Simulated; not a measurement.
Level of theory: DFT PBE, scalar-relativistic, plane waves, PAW. Settings of the last relaxation (8-atom cell): 420 eV, 8×6×6 k points, Gaussian smearing of 0.02 eV, no spin polarisation.

Formation energies are uncorrected and count from the elements' standard states at the same level.

Question: Find a candidate orthorhombic semiconductor that holds Be and 2 more elements, with a gap near 2.5 eV, a formation energy near −0.74 eV/atom and about 19 Å³ per atom, in a cell of 8 atoms.

Answer: Be₃ZnSe₄, space group Amm2 (No. 38). Be on a site of symmetry m is surrounded by 4 Se at 2.22–2.31 Å; Be on a site of symmetry mm2 has 4 Se at 2.27–2.31 Å; Zn is surrounded by 4 Se at 2.40–2.42 Å; Se on a site of symmetry m has 3 Be at 2.27 Å and 1 Zn at 2.42 Å; 2 more sites not described.

```cif
data_structure
_symmetry_space_group_name_H-M 'Amm2'
_symmetry_Int_Tables_number 38
_cell_length_a 3.7554
_cell_length_b 7.5273
_cell_length_c 10.6754
_cell_angle_alpha 90.000
_cell_angle_beta 90.000
_cell_angle_gamma 90.000
_cell_volume 301.78
loop_
_atom_site_label
_atom_site_type_symbol
_atom_site_symmetry_multiplicity
_atom_site_Wyckoff_symbol
_atom_site_fract_x
_atom_site_fract_y
_atom_site_fract_z
_atom_site_occupancy
Be1 Be 4 d 0.00000 0.25061 0.24978 1
Be2 Be 2 b 0.50000 0.50000 0.00040 1
Zn1 Zn 2 b 0.50000 0.50000 0.50147 1
Se1 Se 4 e 0.50000 0.26298 0.13137 1
Se2 Se 2 a 0.00000 0.50000 0.36089 1
Se3 Se 2 a 0.00000 0.50000 0.87494 1
```

- Volume per atom: 18.86 Å³
- Density: 4.49 g/cm³
- Energy over the elements: −0.742 eV/atom
- Gap on the 8×6×6 mesh of the 8-atom cell: 2.48 eV

It was reached by relaxing an invented guess, and it needn't be the stable form of this composition. The answer needn't be unique; the calculation gave this one.

Kohn–Sham gaps at this level usually fall short of measured ones. The reference form of Se is held partly by dispersion forces, which this level lacks. Symmetry constrained the relaxation, so the result can be a saddle point.

Wall times with 8 atoms in the input, where recorded: PBE single point, 6.8 s; PBE cell relaxation (3 runs), 35 to 53 s each. They ran on one thread of Intel Xeon 6975P-C (Granite Rapids). Launch command: `dft run input.yaml --threads 1 --pin off --max-ram 2560MiB --backend cpu --events-out ev --progress --plain --runs-dir out`. The times give a sense of scale, and aren't a controlled comparison. The hosts were shared, and the program was a development build.
